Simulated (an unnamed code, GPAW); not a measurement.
# butadiene-1,4-dithiol between two Al chains: relaxation, then transmission at several levels

Wanted: T(E) of butadiene-1,4-dithiol between two Al chains at a relaxed geometry in two programs, beside the unrelaxed structure.

Calculated with GPAW 26.7.0 and the unnamed code; unnamed-code plane waves; relaxation of the junction with the lead ends held, in the first sound run; inputs show where later runs differ.

## Step 1: The structure

The cell holds 24 atoms: 14 Al, 2 S, 4 H and 4 C. Cell: a = 11.014 Å, b = 9.000 Å, c = 39.546 Å, α = 90.0°, β = 90.0°, γ = 90.0°. Regions: left lead, 7 atoms (7 Al); channel, 10 atoms (2 S, 4 H and 4 C); right lead, 7 atoms (7 Al). Vacuum lies along a and b. The structure is stacked along c, and the current runs across the ab planes.

## Step 2: Relaxing the atoms

Transmission follows bond lengths closely, so the atoms between the held lead ends are relaxed first, from a slightly shaken start that lets symmetry break.

input.yaml reads:

```yaml
crystal:
  lattice:
    - [11.0142598686, 0.0, 0.0]
    - [0.0, 9.0, 0.0]
    - [0.0, 0.0, 39.5464464114]
  atoms:
    - { symbol: Al, position: [0.5, 0.5, 0.0303440665] }
    - { symbol: Al, position: [0.5, 0.5, 0.0910321995] }
    - { symbol: Al, position: [0.5, 0.5, 0.1517203325] }
    - { symbol: Al, position: [0.5, 0.5, 0.2124084655] }
    - { symbol: Al, position: [0.5, 0.5, 0.2730965986] }
    - { symbol: Al, position: [0.5036790869, 0.5011436353, 0.3329024853] }
    - { symbol: Al, position: [0.4994904265, 0.4988684513, 0.3943001489] }
    - { symbol: S, position: [0.3406885511, 0.4957359935, 0.4281554322] }
    - { symbol: H, position: [0.5598533693, 0.4993715659, 0.465449338] }
    - { symbol: C, position: [0.3740555165, 0.4976959534, 0.4715130882] }
    - { symbol: C, position: [0.4871619647, 0.4968181166, 0.4821289519] }
    - { symbol: H, position: [0.2928088059, 0.5014463492, 0.4862617446] }
    - { symbol: H, position: [0.7062354963, 0.4940973752, 0.5135523646] }
    - { symbol: C, position: [0.5145752682, 0.5045213744, 0.5173644069] }
    - { symbol: C, position: [0.6220476376, 0.4954340995, 0.529644814] }
    - { symbol: H, position: [0.4424236161, 0.5019059592, 0.5362187647] }
    - { symbol: S, position: [0.6585465751, 0.4982272684, 0.5723253785] }
    - { symbol: Al, position: [0.5031851063, 0.4981174059, 0.6053064473] }
    - { symbol: Al, position: [0.5044150644, 0.49709086, 0.6661903686] }
    - { symbol: Al, position: [0.5, 0.5, 0.7269034014] }
    - { symbol: Al, position: [0.5, 0.5, 0.7875915345] }
    - { symbol: Al, position: [0.5, 0.5, 0.8482796675] }
    - { symbol: Al, position: [0.5, 0.5, 0.9089678005] }
    - { symbol: Al, position: [0.5, 0.5, 0.9696559335] }
kpoints:
  mp_grid: { grid: [1, 1, 2] }
hamiltonian:
  xc: pbe
scf:
  occupations: { method: fermi_dirac, width: 0.1 }
relax:
  f_tol: 0.03
  max_steps: 80
  constraints: [{ sites: [0, 1, 2, 3, 4, 19, 20, 21, 22, 23] }]
```

On the command line:

```bash
$ dft run input.yaml --threads 4 --pin off --max-ram 8192MiB --backend cpu --events-out ev --progress --plain --runs-dir out
```

Numbers of over 12 decimals in the logs are rounded to 6 here.

Output:

```text
Engine: dft, aarch64-unknown-linux-gnu
Pseudopotentials: kind: paw
Pseudopotential: Al, paw, valence charge 3, recommended cutoff 420 eV (normal), Al.paw
Pseudopotential: S, paw, valence charge 6, recommended cutoff 420 eV (normal), S.paw
Pseudopotential: H, paw, valence charge 1, recommended cutoff 420 eV (normal), H.paw
Pseudopotential: C, paw, valence charge 4, recommended cutoff 420 eV (normal), C.paw
Functional definition: PBE
  parameter kappa = 0.804
  parameter beta = 0.066725
  exchange = pbe_x(kappa = kappa, mu = beta*pi^2/3)
  correlation = pbe_c(beta = beta)
Crystal: 24 atoms, lattice volume = 3920.174 Å³
Basis set: ecut = 420 eV, 76539 PW (Γ), exchange–correlation on 150×128×540 points (8 copies of the dense FFT grid, shifted against one another)
Bands: 61, of which v1, the nominal top of the filled ones, is band 37 counted from 1 (36 counted from 0)
Symmetry: 1 space group operations
Space group: P1 (ITA 1), of the structure as read, at distance tolerance 1.6e-4 Å
k-points: 2
Non-local potential: Al, projectors of the file, l = 0: 2, l = 1: 2, l = 2: 1
Non-local potential: S, projectors of the file, l = 0: 2, l = 1: 2, l = 2: 2
Non-local potential: H, projectors of the file, l = 0: 2, l = 1: 1
Non-local potential: C, projectors of the file, l = 0: 2, l = 1: 2, l = 2: 1
PAW form: soft (Blöchl's): semilocal exchange-correlation on the pseudo side does not see the compensation charge
PAW one-centre angular grid: Al, 110 points (default); XC on 64 Gauss nodes
PAW one-centre angular grid: S, 110 points (default); XC on 64 Gauss nodes
PAW one-centre angular grid: H, 110 points (default); XC on 64 Gauss nodes
PAW one-centre angular grid: C, 110 points (default); XC on 64 Gauss nodes
Initial density: superposition of atomic densities (neutral atoms: chi_scale 0, normalization atom), corrected by the library's trained network
Initial wavefunctions: pseudopotential atomic-orbital guess
Functional: x = pbe(κ = 0.804, μ = 0.219515), c = pbe(β = 0.066725)
SCF iter   1: F=—  HF=-10369.556179 eV  |F-HF|=—  |Δ(HF+E_count)|=         —  Δρ=2.23e-3  dr2=5.06e-1  ethr=1.77e-3  ⟨swp⟩=22.0  Hψ=1039  notcnv=0
preconditioner: auto → LDOS  [metal: Δε(μ)=0.117 eV  Ē_g=5.340 eV  σ=0.100 eV  W_gap=0.28  n_scr=180 (ndim 8)  ℏωp=4.7 eV  f_vac=0.679  D(μ)=21.82/eV (n_scr^D=72)  β→1.0]
SCF iter   2: F=—  HF=-10369.494087 eV  |F-HF|=—  |Δ(HF+E_count)|=   6.21e-2  Δρ=8.99e-4  dr2=1.39e-1  ethr=6.84e-4  ⟨swp⟩=5.0  Hψ=266  notcnv=0  defer=3
SCF iter   3: F=—  HF=-10369.500390 eV  |F-HF|=—  |Δ(HF+E_count)|=   6.30e-3  Δρ=4.57e-4  dr2=3.91e-2  ethr=1.88e-4  ⟨swp⟩=2.0  Hψ=224  notcnv=0  defer=3
SCF iter   4: F=—  HF=-10369.500007 eV  |F-HF|=—  |Δ(HF+E_count)|=   3.83e-4  Δρ=2.77e-4  dr2=6.59e-3  ethr=5.29e-5  ⟨swp⟩=2.0  Hψ=177  notcnv=0  defer=3
SCF iter   5: F=—  HF=-10369.498538 eV  |F-HF|=—  |Δ(HF+E_count)|=   1.47e-3  Δρ=7.98e-5  dr2=1.25e-3  ethr=8.90e-6  ⟨swp⟩=2.0  Hψ=176  notcnv=0  defer=3
SCF iter   6: F=—  HF=-10369.498508 eV  |F-HF|=—  |Δ(HF+E_count)|=   2.92e-5  Δρ=3.81e-5  dr2=1.43e-4  ethr=1.69e-6  ⟨swp⟩=3.0  Hψ=198  notcnv=0  defer=3
SCF iter   7: F=—  HF=-10369.498515 eV  |F-HF|=—  |Δ(HF+E_count)|=   6.08e-6  Δρ=2.18e-5  dr2=4.68e-5  ethr=1.93e-7  ⟨swp⟩=2.0  Hψ=177  notcnv=0  defer=3
SCF iter   8: F=-10369.498510 eV  HF=-10369.498516 eV  |F-HF|=5.70e-6  |Δ(HF+E_count)|=   1.33e-6  Δρ=8.75e-6  dr2=1.01e-5  ethr=3.04e-8  ⟨swp⟩=5.0  Hψ=374  notcnv=0
SCF 1 converged in 8 iterations: F = -10369.498510 eV  dr2 = 1.01e-5
  greatest PAW one-centre occupation: 0.859 electrons in one spin orbital (limit 2), on the S atom at site 16 (counted from 0), in its partial waves of l = 0
relax step   1: F+E_penalty+E_count = -10369.49851015 eV  Δ(F+E_penalty+E_count) = +0.000e0 eV  max|allowed force component| = 4.447e0 eV/Å  Δτ_max = 0.0000 Å  (8 SCF iters, dr2 threshold 2.25e-5 eV, accepted)
Initial density: handed on by an earlier stage of this run
Initial wavefunctions: those handed on with the density
iter 1 solved again at ethr=1.08e-3 eV; its pass at ethr=3.10e-3 eV (dr2=8.01e-1 eV) is discarded
SCF iter   1: F=—  HF=-10370.298607 eV  |F-HF|=—  |Δ(HF+E_count)|=         —  Δρ=3.05e-3  dr2=8.24e-1  ethr=1.08e-3  ⟨swp⟩=1.0  Hψ=534  notcnv=0  defer=2
preconditioner: auto → LDOS  [metal: Δε(μ)=0.102 eV  Ē_g=5.323 eV  σ=0.100 eV  W_gap=0.24  n_scr=180 (ndim 8)  ℏωp=4.7 eV  f_vac=0.672  D(μ)=22.09/eV (n_scr^D=72)  β→1.0]
SCF iter   2: F=—  HF=-10370.234373 eV  |F-HF|=—  |Δ(HF+E_count)|=   6.42e-2  Δρ=1.60e-3  dr2=2.11e-1  ethr=1.08e-3  ⟨swp⟩=3.0  Hψ=264  notcnv=0  defer=2
SCF iter   3: F=—  HF=-10370.203519 eV  |F-HF|=—  |Δ(HF+E_count)|=   3.09e-2  Δρ=6.96e-4  dr2=4.90e-2  ethr=2.84e-4  ⟨swp⟩=2.0  Hψ=257  notcnv=0  defer=2
SCF iter   4: F=—  HF=-10370.197521 eV  |F-HF|=—  |Δ(HF+E_count)|=   6.00e-3  Δρ=2.65e-4  dr2=1.00e-2  ethr=6.63e-5  ⟨swp⟩=2.0  Hψ=174  notcnv=0  defer=2
SCF iter   5: F=—  HF=-10370.196668 eV  |F-HF|=—  |Δ(HF+E_count)|=   8.54e-4  Δρ=9.64e-5  dr2=1.15e-3  ethr=1.35e-5  ⟨swp⟩=3.0  Hψ=195  notcnv=0  defer=2
SCF iter   6: F=—  HF=-10370.196699 eV  |F-HF|=—  |Δ(HF+E_count)|=   3.15e-5  Δρ=4.77e-5  dr2=2.53e-4  ethr=1.56e-6  ⟨swp⟩=2.0  Hψ=190  notcnv=0  defer=2
SCF iter   7: F=-10370.196653 eV  HF=-10370.196706 eV  |F-HF|=5.25e-5  |Δ(HF+E_count)|=   6.29e-6  Δρ=3.18e-5  dr2=7.55e-5  ethr=1.35e-7  ⟨swp⟩=4.0  Hψ=463  notcnv=0
SCF 2 converged in 7 iterations: F = -10370.196653 eV  dr2 = 7.55e-5
relax step   2: F+E_penalty+E_count = -10370.19665307 eV  Δ(F+E_penalty+E_count) = -6.981e-1 eV  max|allowed force component| = 1.336e0 eV/Å  Δτ_max = 0.1963 Å  (7 SCF iters, dr2 threshold 1.00e-4 eV, accepted)
iter 1 solved again at ethr=7.23e-4 eV; its pass at ethr=3.10e-3 eV (dr2=5.35e-1 eV) is discarded
SCF iter   1: F=—  HF=-10370.584153 eV  |F-HF|=—  |Δ(HF+E_count)|=         —  Δρ=1.72e-3  dr2=5.18e-1  ethr=7.23e-4  ⟨swp⟩=1.0  Hψ=507  notcnv=0  defer=2
preconditioner: auto → LDOS  [metal: Δε(μ)=0.074 eV  Ē_g=5.275 eV  σ=0.100 eV  W_gap=0.18  n_scr=180 (ndim 8)  ℏωp=4.7 eV  f_vac=0.672  D(μ)=20.60/eV (n_scr^D=68)  β→1.0]
SCF iter   2: F=—  HF=-10370.541120 eV  |F-HF|=—  |Δ(HF+E_count)|=   4.30e-2  Δρ=8.58e-4  dr2=5.93e-2  ethr=6.99e-4  ⟨swp⟩=3.0  Hψ=202  notcnv=0  defer=2
SCF iter   3: F=—  HF=-10370.537103 eV  |F-HF|=—  |Δ(HF+E_count)|=   4.02e-3  Δρ=5.26e-4  dr2=2.26e-2  ethr=8.01e-5  ⟨swp⟩=2.0  Hψ=182  notcnv=0  defer=2
SCF iter   4: F=—  HF=-10370.534099 eV  |F-HF|=—  |Δ(HF+E_count)|=   3.00e-3  Δρ=1.64e-4  dr2=4.73e-3  ethr=3.05e-5  ⟨swp⟩=2.0  Hψ=202  notcnv=0  defer=2
SCF iter   5: F=—  HF=-10370.533917 eV  |F-HF|=—  |Δ(HF+E_count)|=   1.82e-4  Δρ=6.13e-5  dr2=5.51e-4  ethr=6.39e-6  ⟨swp⟩=1.0  Hψ=120  notcnv=0  defer=2
SCF iter   6: F=—  HF=-10370.534005 eV  |F-HF|=—  |Δ(HF+E_count)|=   8.83e-5  Δρ=4.14e-5  dr2=1.13e-4  ethr=7.45e-7  ⟨swp⟩=2.0  Hψ=180  notcnv=0  defer=2
SCF iter   7: F=-10370.533989 eV  HF=-10370.534005 eV  |F-HF|=1.61e-5  |Δ(HF+E_count)|=   6.95e-7  Δρ=1.90e-5  dr2=2.58e-5  ethr=1.35e-7  ⟨swp⟩=3.5  Hψ=453  notcnv=0
SCF 3 converged in 7 iterations: F = -10370.533989 eV  dr2 = 2.58e-5
  greatest PAW one-centre occupation: 0.860 electrons in one spin orbital (limit 2), on the S atom at site 16 (counted from 0), in its partial waves of l = 0
relax step   3: F+E_penalty+E_count = -10370.53398857 eV  Δ(F+E_penalty+E_count) = -3.373e-1 eV  max|allowed force component| = 5.122e-1 eV/Å  Δτ_max = 0.1958 Å  (7 SCF iters, dr2 threshold 1.00e-4 eV, accepted)
[... from here on, the SCF cycles and remarks between the steps are left out ...]
relax step   4: F+E_penalty+E_count = -10370.73459476 eV  Δ(F+E_penalty+E_count) = -2.006e-1 eV  max|allowed force component| = 3.876e-1 eV/Å  Δτ_max = 0.1923 Å  (7 SCF iters, dr2 threshold 2.37e-5 eV, accepted)
relax step   5: F+E_penalty+E_count = -10370.84192893 eV  Δ(F+E_penalty+E_count) = -1.073e-1 eV  max|allowed force component| = 2.891e-1 eV/Å  Δτ_max = 0.2000 Å  (7 SCF iters, dr2 threshold 2.21e-5 eV, accepted)
relax step   6: F+E_penalty+E_count = -10370.90976315 eV  Δ(F+E_penalty+E_count) = -6.783e-2 eV  max|allowed force component| = 1.859e-1 eV/Å  Δτ_max = 0.1947 Å  (6 SCF iters, dr2 threshold 4.65e-5 eV, accepted)
relax step   7: F+E_penalty+E_count = -10370.95191166 eV  Δ(F+E_penalty+E_count) = -4.215e-2 eV  max|allowed force component| = 7.980e-2 eV/Å  Δτ_max = 0.1843 Å  (7 SCF iters, dr2 threshold 1.43e-5 eV, accepted)
relax step   8: F+E_penalty+E_count = -10370.97957285 eV  Δ(F+E_penalty+E_count) = -2.766e-2 eV  max|allowed force component| = 8.640e-2 eV/Å  Δτ_max = 0.1943 Å  (9 SCF iters, dr2 threshold 1.17e-6 eV, accepted)
relax step   9: F+E_penalty+E_count = -10370.99134851 eV  Δ(F+E_penalty+E_count) = -1.178e-2 eV  max|allowed force component| = 1.292e-1 eV/Å  Δτ_max = 0.1931 Å  (9 SCF iters, dr2 threshold 1.38e-6 eV, accepted)
relax step  10: F+E_penalty+E_count = -10370.99391691 eV  Δ(F+E_penalty+E_count) = -2.568e-3 eV  max|allowed force component| = 5.905e-2 eV/Å  Δτ_max = 0.0595 Å  (6 SCF iters, dr2 threshold 1.67e-5 eV, accepted)
relax step  11: F+E_penalty+E_count = -10370.99456000 eV  Δ(F+E_penalty+E_count) = -6.431e-4 eV  max|allowed force component| = 3.551e-2 eV/Å  Δτ_max = 0.0245 Å  (8 SCF iters, accepted)
SCF iter   1: F=—  HF=-10370.997175 eV  |F-HF|=—  |Δ(HF+E_count)|=         —  Δρ=7.60e-4  dr2=1.13e-2  ethr=1.32e-4  ⟨swp⟩=3.0  Hψ=343  notcnv=0  defer=1
preconditioner: auto → LDOS  [metal: Δε(μ)=0.072 eV  Ē_g=5.226 eV  σ=0.100 eV  W_gap=0.18  n_scr=180 (ndim 8)  ℏωp=4.7 eV  f_vac=0.670  D(μ)=19.12/eV (n_scr^D=54)  β→1.0]
SCF iter   2: F=—  HF=-10370.995852 eV  |F-HF|=—  |Δ(HF+E_count)|=   1.32e-3  Δρ=1.73e-4  dr2=1.34e-3  ethr=1.53e-5  ⟨swp⟩=2.0  Hψ=232  notcnv=0  defer=1
SCF iter   3: F=—  HF=-10370.995461 eV  |F-HF|=—  |Δ(HF+E_count)|=   3.91e-4  Δρ=4.61e-5  dr2=1.42e-4  ethr=1.82e-6  ⟨swp⟩=2.0  Hψ=181  notcnv=0  defer=1
SCF iter   4: F=—  HF=-10370.995438 eV  |F-HF|=—  |Δ(HF+E_count)|=   2.29e-5  Δρ=2.24e-5  dr2=3.47e-5  ethr=1.92e-7  ⟨swp⟩=2.0  Hψ=184  notcnv=0  defer=1
SCF iter   5: F=—  HF=-10370.995182 eV  |F-HF|=—  |Δ(HF+E_count)|=   2.55e-4  Δρ=8.09e-6  dr2=4.63e-6  ethr=4.69e-8  ⟨swp⟩=2.0  Hψ=181  notcnv=0  defer=1
SCF iter   6: F=—  HF=-10370.995183 eV  |F-HF|=—  |Δ(HF+E_count)|=   2.10e-7  Δρ=3.22e-6  dr2=7.39e-7  ethr=6.26e-9  ⟨swp⟩=2.0  Hψ=184  notcnv=0  defer=1
SCF iter   7: F=—  HF=-10370.995183 eV  |F-HF|=—  |Δ(HF+E_count)|=   4.15e-7  Δρ=1.41e-6  dr2=1.58e-7  ethr=9.99e-10  ⟨swp⟩=2.0  Hψ=183  notcnv=0  defer=1
SCF iter   8: F=-10370.995183 eV  HF=-10370.995183 eV  |F-HF|=6.23e-9  |Δ(HF+E_count)|=   1.18e-7  Δρ=4.48e-7  dr2=1.66e-8  ethr=1.35e-10  ⟨swp⟩=5.0  Hψ=389  notcnv=0
SCF 12 converged in 8 iterations: F = -10370.995183 eV  dr2 = 1.66e-8
relax step  12: F+E_penalty+E_count = -10370.99518308 eV  Δ(F+E_penalty+E_count) = -6.231e-4 eV  max|allowed force component| = 4.879e-3 eV/Å  Δτ_max = 0.0390 Å  (8 SCF iters, accepted)
SCF converged after 8 iterations
Free energy (F): -10370.995183 eV
Harris-Foulkes:  -10370.995183 eV  (|F-HF|=6.23e-9)
Internal energy: -10370.369092 eV  (E = F + TS)
E sigma→0 (E₀):  -10370.682137 eV
Entropy (-TS):   -0.626091 eV (-26.087 meV/atom)
Fermi energy:    -3.191778 eV
--- Per-component energies (eV) ---
  E_band       = -607.301102
  E_kinetic    = 891.501697
  E_local      = -7658.759502  (includes V_loc(G=0)·N_el)
  E_nonlocal   = 332.810162
  E_hartree    = 3361.188654
  E_xc         = -934.009046
  E_vxc        = -803.004756  (∫ρ·V_xc dr)
  E_paw        = -8143.820657  (= ΣΔE_a)
  E_vpaw       = -92.221687  (= ΣTr[D̂ρ^β])
  E_aug_tail   = -0.005432  (compensation charges beyond the density's cutoff)
  E_ewald      = 1780.725031
  E_smearing   = -0.626091  (= −TS)
  E_closure    = 0.000000  (closes the sum)
  Σ components = -10370.995183   (vs F -10370.995183, Δ=0.00e0)
--- Forces (eV/Å), atoms counted from 1 ---
  atom   1  Al    -0.00610212     0.00039780    -0.02796872
  atom   2  Al    -0.02899107     0.00071825    -0.04984728
  atom   3  Al     0.08850437    -0.00286782    -0.03742949
  atom   4  Al    -0.11196529     0.00435209    -0.28362844
  atom   5  Al     0.05455609    -0.00499747     0.76971666
  atom   6  Al    -0.00082584     0.00343798    -0.00315413
  atom   7  Al     0.00136013    -0.00247399     0.00262042
  atom   8  S     -0.00075403     0.00106391     0.00112299
  atom   9  H     -0.00105305     0.00432670    -0.00017230
  atom  10  C      0.00487893     0.00031633     0.00146072
  atom  11  C     -0.00034483     0.00184671     0.00124586
  atom  12  H     -0.00339642    -0.00251470    -0.00045598
  atom  13  H      0.00359671     0.00158924     0.00030408
  atom  14  C      0.00011513    -0.00129819    -0.00122925
  atom  15  C     -0.00438422    -0.00065549    -0.00128605
  atom  16  H      0.00078817    -0.00364112     0.00036512
  atom  17  S      0.00044457    -0.00116009    -0.00174305
  atom  18  Al    -0.00231292     0.00280939    -0.00316928
  atom  19  Al     0.00105255    -0.00353564     0.00379162
  atom  20  Al    -0.05335478     0.00558224    -0.77039556
  atom  21  Al     0.11182398    -0.00590413     0.28375437
  atom  22  Al    -0.08893527     0.00420746     0.03817235
  atom  23  Al     0.02934595    -0.00134265     0.04993833
  atom  24  Al     0.00598187    -0.00024031     0.02802304
  max |Σ_I F_I| component: 3.60e-5 eV/Å
--- Relaxed structure (12 steps of the walk, 12 accepted, 0 SCFs on fresh bases) ---
  F+E_penalty+E_count = -10370.99518308 eV   max|allowed force component| = 4.879e-3 eV/Å
  atoms:
    - { symbol: Al, position: [0.500000, 0.5, 0.030344] }
    - { symbol: Al, position: [0.500000, 0.5, 0.091032] }
    - { symbol: Al, position: [0.500000, 0.5, 0.151720] }
    - { symbol: Al, position: [0.500000, 0.5, 0.212408] }
    - { symbol: Al, position: [0.500000, 0.5, 0.2730965986] }
    - { symbol: Al, position: [0.375153, 0.504392, 0.328032] }
    - { symbol: Al, position: [0.464348, 0.496497, 0.389466] }
    - { symbol: S, position: [0.316307, 0.505521, 0.428710] }
    - { symbol: H, position: [0.562642, 0.503860, 0.464558] }
    - { symbol: C, position: [0.370872, 0.500171, 0.470385] }
    - { symbol: C, position: [0.486373, 0.500367, 0.482326] }
    - { symbol: H, position: [0.295702, 0.497104, 0.488444] }
    - { symbol: H, position: [0.706151, 0.499834, 0.511686] }
    - { symbol: C, position: [0.515466, 0.496141, 0.517779] }
    - { symbol: C, position: [0.630950, 0.496519, 0.529732] }
    - { symbol: H, position: [0.439188, 0.492399, 0.535542] }
    - { symbol: S, position: [0.685410, 0.490783, 0.571418] }
    - { symbol: Al, position: [0.537325, 0.502553, 0.610604] }
    - { symbol: Al, position: [0.625597, 0.493431, 0.672122] }
    - { symbol: Al, position: [0.500000, 0.5, 0.7269034014] }
    - { symbol: Al, position: [0.500000, 0.5, 0.787592] }
    - { symbol: Al, position: [0.500000, 0.5, 0.848280] }
    - { symbol: Al, position: [0.500000, 0.5, 0.9089678005] }
    - { symbol: Al, position: [0.500000, 0.5, 0.9696559335] }
```

Wall time 2 min (4 threads of Arm Neoverse V1, shared host); peak memory 3.5 GiB; 7.5 min of CPU time.

The steps of the relaxation:

```
step  energy less that of the first step (eV)  largest force component (eV/Å)
   1                                   0.0000                          4.4474
   2                                  -0.6981                          1.3360
   3                                  -1.0355                          0.5122
   4                                  -1.2361                          0.3876
   5                                  -1.3434                          0.2891
   6                                  -1.4113                          0.1859
   7                                  -1.4534                          0.0798
   8                                  -1.4811                          0.0864
   9                                  -1.4928                          0.1292
  10                                  -1.4954                          0.0590
  11                                  -1.4960                          0.0355
  12                                  -1.4967                          0.0049
```

The atoms that moved most (Å):

```csv
atom,dx,dy,dz,length
Al6,-1.416,0.029,-0.193,1.429
Al19,1.335,-0.033,0.235,1.356
Al18,0.376,0.040,0.209,0.432
Al7,-0.387,-0.021,-0.191,0.432
S17,0.296,-0.067,-0.036,0.305
S8,-0.269,0.088,0.022,0.283
H12,0.032,-0.039,0.086,0.100
C15,0.098,0.010,0.003,0.099
```

Numbers from this step:

```yaml
free_energy: -10370.9952 eV
smearing_term_ts: 0.6261 eV
symmetry_operations: 1
```

The relaxation lowered the energy of the cell by 1.50 eV.

[end of part 1 of 4]

[Logs are printed without paths, hosts, clocks, repeated set-up lines and the standing remarks that a program may print on its own settings, such as how far it seeks lower states.]

[Hosts, paths, dates, database ids (printed as entryN), source tags and the programs' standing remarks are cut or masked in the printed files.]
